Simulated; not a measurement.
input.yaml

```yaml
crystal:
  lattice:
    - [0.0, 2.0295462554, 2.0295462554]
    - [2.0295462554, 0.0, 2.0295462554]
    - [2.0295462554, 2.0295462554, 0.0]
  atoms:
    - { symbol: Al, position: [0.0, 0.0, 0.0] }
hamiltonian:
  xc: revpbe
  pseudopotentials:
    kind: paw
    paw:
      Al: "pseudopotentials/Al.paw"
basis:
  ecutwfc: 420
  fft_grid_basis: typed
kpoints:
  mp_grid: { grid: [22, 22, 22], shift: [0, 0, 0] }
magnetization:
  spin_polarized: false
scf:
  occupations: { method: fermi_dirac, width: 0.1 }
```

Output

```
Engine: dft, x86_64-unknown-linux-gnu
Pseudopotentials: kind: paw
Pseudopotential: Al, paw, valence charge 3, recommended cutoff 420 eV (normal) 
Functional definition: revPBE
  parameter kappa = 1.245
  parameter beta = 0.06672455060314922
  exchange = pbe_x(kappa = kappa, mu = beta*pi^2/3)
  correlation = pbe_c(beta = beta)
Crystal: 1 atoms, lattice volume = 16.720 Å³
Basis set: ecut = 420 eV, 331 PW (Γ)
Bands: 6, of which v1, the nominal top of the filled ones, is band 2 counted from 1 (1 counted from 0)
Symmetry: 48 space group operations
Space group: Fm-3m (ITA 225), of the structure as read, at distance tolerance 2.6e-5 Å
k-points: 328 of 10648
Non-local potential: Al, projectors of the file, l = 0: 2, l = 1: 2, l = 2: 1
PAW form: soft (Blöchl's): semilocal exchange-correlation on the pseudo side does not see the compensation charge
PAW frozen core: Al, regenerated for the run's functional, and the local potential with it (the file was generated under x = pbe(κ = 0.804, μ = 0.2195149727645171), c = pbe(β = 0.06672455060314922))
PAW one-centre angular grid: Al, 110 points (default); XC on 64 Gauss nodes
Initial density: superposition of atomic densities (neutral atoms: chi_scale 0, normalization atom), corrected by the library's trained network
Initial wavefunctions: pseudopotential atomic-orbital guess
Functional: x = revpbe(κ = 1.245, μ = 0.2195149727645171), c = pbe(β = 0.06672455060314922)
SCF iter   1: F=—  HF=-539.629679 eV  |F-HF|=—  |Δ(HF+E_count)|=         —  Δρ=1.49e-3  dr2=3.55e-4  ethr=1.77e-3  ⟨swp⟩=4.6  Hψ=16491  notcnv=0
SCF iter   2: F=—  HF=-539.629599 eV  |F-HF|=—  |Δ(HF+E_count)|=   8.03e-5  Δρ=7.08e-4  dr2=7.97e-5  ethr=1.18e-5  ⟨swp⟩=1.2  Hψ=4662  notcnv=0
SCF iter   3: F=—  HF=-539.629585 eV  |F-HF|=—  |Δ(HF+E_count)|=   1.39e-5  Δρ=2.35e-5  dr2=9.91e-8  ethr=2.66e-6  ⟨swp⟩=1.9  Hψ=2323  notcnv=0
iter 4 did not close the SCF: its close was put off for the readings that it lacked (scf_convergence_deferred on its scf_iter line)
SCF iter   4: F=-539.629585 eV  HF=-539.629585 eV  |F-HF|=2.15e-9  |Δ(HF+E_count)|=   1.57e-8  Δρ=5.75e-6  dr2=4.48e-9  ethr=3.30e-9  ⟨swp⟩=1.2  Hψ=1937  notcnv=0
iter 5 did not close the SCF: its close was put off for the readings that it lacked (scf_convergence_deferred on its scf_iter line)
SCF iter   5: F=-539.629585 eV  HF=-539.629585 eV  |F-HF|=1.48e-12  |Δ(HF+E_count)|=   2.30e-9  Δρ=1.28e-7  dr2=1.72e-12  ethr=1.49e-10  ⟨swp⟩=1.0  Hψ=1881  notcnv=0
SCF iter   6: F=-539.629585 eV  HF=-539.629585 eV  |F-HF|=1.14e-13  |Δ(HF+E_count)|=  7.50e-12  Δρ=1.80e-8  dr2=4.57e-14  ethr=1.00e-12  ⟨swp⟩=1.0  Hψ=5016  notcnv=0
SCF 1 converged in 6 iterations: F = -539.629585 eV  dr2 = 4.57e-14
SCF converged after 6 iterations
Free energy (F): -539.629585 eV
Harris-Foulkes:  -539.629585 eV  (|F-HF|=1.14e-13)
Internal energy: -539.616966 eV  (E = F + TS)
E sigma→0 (E₀):  -539.623276 eV
Entropy (-TS):   -0.012618 eV (-12.618 meV/atom)
Fermi energy:    7.872316 eV
--- Per-component energies (eV) ---
  E_band       = 10.500611
  E_kinetic    = 22.576751
  E_local      = 9.915921  (includes V_loc(G=0)·N_el)
  E_nonlocal   = 9.997755
  E_hartree    = 0.104423
  E_xc         = -39.722158
  E_vxc        = -28.761483  (∫ρ·V_xc dr)
  E_paw        = -469.283628  (= ΣΔE_a)
  E_vpaw       = -3.437177  (= ΣTr[D̂ρ^β])
  E_aug_tail   = -0.000002  (compensation charges beyond the density's cutoff)
  E_ewald      = -73.191667
  E_core_change = -0.014361  (= ΣΔE_core)
  E_smearing   = -0.012618  (= −TS)
  E_closure    = 0.000000  (closes the sum)
  Σ components = -539.629585   (vs F -539.629585, Δ=0.00e0)
```

Timing: the run behind this took 3.3 s of wall time on one thread (processor not recorded). The program was a development build.
